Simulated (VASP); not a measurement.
## ZrS2 under changes of volume

One of the cells (24.017 Å³/atom); the others are scaled copies at fixed shape and fractional positions:

```
CELL_PARAMETERS angstrom
3.55349 0.00000 0.00000
-1.77674 3.07741 0.00000
0.00000 0.00000 6.58869
ATOMIC_POSITIONS crystal
Zr 0.00000 0.00000 0.50000
S 0.33333 0.66667 0.25912
S 0.33333 0.66667 0.74088
```

The cell was built by a generator and needn't be a form met in nature.

* Program: VASP 6.6.1
* Functional: PBE
* Potentials or basis: VASP PAW PBE potentials, release 64 (Zr_sv, S)
* Cutoff: 520 eV
* k mesh: 9 × 9 × 4
* Occupations: fermi-dirac, width 0.05 eV
* Spin: no spin polarisation

```tsv
volume (Å³/atom)	energy over the lowest point (meV/atom)	pressure (GPa)	gap on the mesh (eV)	largest force (eV/Å)
22.133	53.02	8.8	0.13	0.811
22.604	30.35	6.4	0.17	0.517
23.075	14.35	4.3	0.21	0.244
24.017	0.00	0.5	0.28	0.246
24.488	0.58	-1.1	0.31	0.465
24.959	?	?	?	?
```

Question: What does the run at 24.959 Å³/atom give?

Answer: Energy over the lowest point 5.69 meV/atom; pressure -2.5 GPa; gap on the mesh 0.34 eV; largest force 0.670 eV/Å.

Worked out: A Birch-Murnaghan fit of order 3 (a polynomial in V^(-2/3)) to the other rows has its minimum at 24.19 Å³/atom with B0 = V·E''(V) = 84 GPa and B' = 3.9 at fixed shape and positions, which overstates the stiffness. It gives 5.71 meV/atom at 24.959 Å³/atom, against the run's 5.69, and -dE/dV = -2.5 GPa, against -2.5. A straight line through the other rows of the gap, of slope 1.79 eV per unit of ln V, extrapolates to 0.35 eV, against the run's 0.34.

Energies are extrapolated to zero smearing.

Caveats: an odd mesh through Γ misses points on the zone boundary, where band edges often lie; this functional lacks dispersion, which binds the layers, so the pressure and a relaxed spacing across them are unreliable. Spin-orbit coupling on Zr is left out.

Timing: 6 timed runs behind this (PBE equation of state; inputs of 3 atoms) took 75 to 93 s of wall time each (median 82 s), on one MPI rank of Intel Xeon Platinum 8488C (Sapphire Rapids). Launch command: `mpirun -np 1 vasp_std > vasp.out`. The hosts were shared, so the times are rough.
